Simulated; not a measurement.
**Calculated core-level photoemission for AgNO₃**

Cell: a COD entry, its atoms then relaxed with PBE in this cell, repeated to a supercell; a hole's nearest image is 8.1 Å away.

Space group R3c:H (No. 161); a = 5.1600, c = 16.5800 Å, γ = 120.00°.

| site | Wyckoff | site symmetry | x | y | z |
| --- | --- | --- | --- | --- | --- |
| Ag1 | 6a | 3. | 0.0000 | 0.0000 | 0.9948 |
| N9 | 6a | 3. | 0.0000 | 0.0000 | 0.2235 |
| O17 | 18b | 1 | 0.2673 | 0.2147 | 0.2229 |

One atom of each set is listed; the run and its k-mesh use a cell of 40 atoms with edges of 8.13, 8.13, 8.13 Å.

Computed with an electronic-structure code: DFT, PBE, plane waves and PAW, scalar-relativistic, 420 eV cutoff, Γ-centred 3×3×3 k-points, fixed occupations.

Each value is a total-energy difference between the cell with one core hole and the ground state (ΔSCF), counted from the top of the valence band. The valence electrons get no spin in the cell with the hole, so they can't polarise against the unpaired core electron; that puts absolute values high, by some tenths of an eV and in some cases by about 1 eV. The periodic images are corrected with the calculated ε∞ = 4.29, 4.29, 2.76.

(1) What binding energies does the calculation give for Ag 3d, N 1s, O 1s?

The program doubts some values: the potential far from the hole hasn't levelled off. Absolute PBE values can be off by an eV or more, and the 3d and 4f lines of heavy atoms by several eV. Multiplets, satellites and widths aren't calculated.

Hardware: 1 thread of AMD EPYC 9R45 96-Core Processor (Zen 5) (x86_64; 48 cores open to the job, memory cap 3.0 GiB, no GPU), a shared host with a load of 0.8 a core. Wall time 4.3 min, CPU time 4.3 min, peak memory 1.7 GiB.

## Answers

(1) 

```json
{"line": "Ag 3d", "atom": "1", "first shell": "6 O at 2.41–2.53 Å", "E_B (eV)": "366.4", "j = l + ½ / j = l − ½ (eV)": "364.0 / 370.0"}
{"line": "N 1s", "atom": "9", "first shell": "3 O at 1.27 Å", "E_B (eV)": "403.3", "j = l + ½ / j = l − ½ (eV)": "–"}
{"line": "O 1s", "atom": "17", "first shell": "1 N at 1.27 Å; also 3 Ag at 2.41–3.18 Å", "E_B (eV)": "530.5", "j = l + ½ / j = l − ½ (eV)": "–"}
```

For p, d and f shells E_B is the weighted mean of the two lines, whose splitting comes from the free atom's Dirac orbitals.
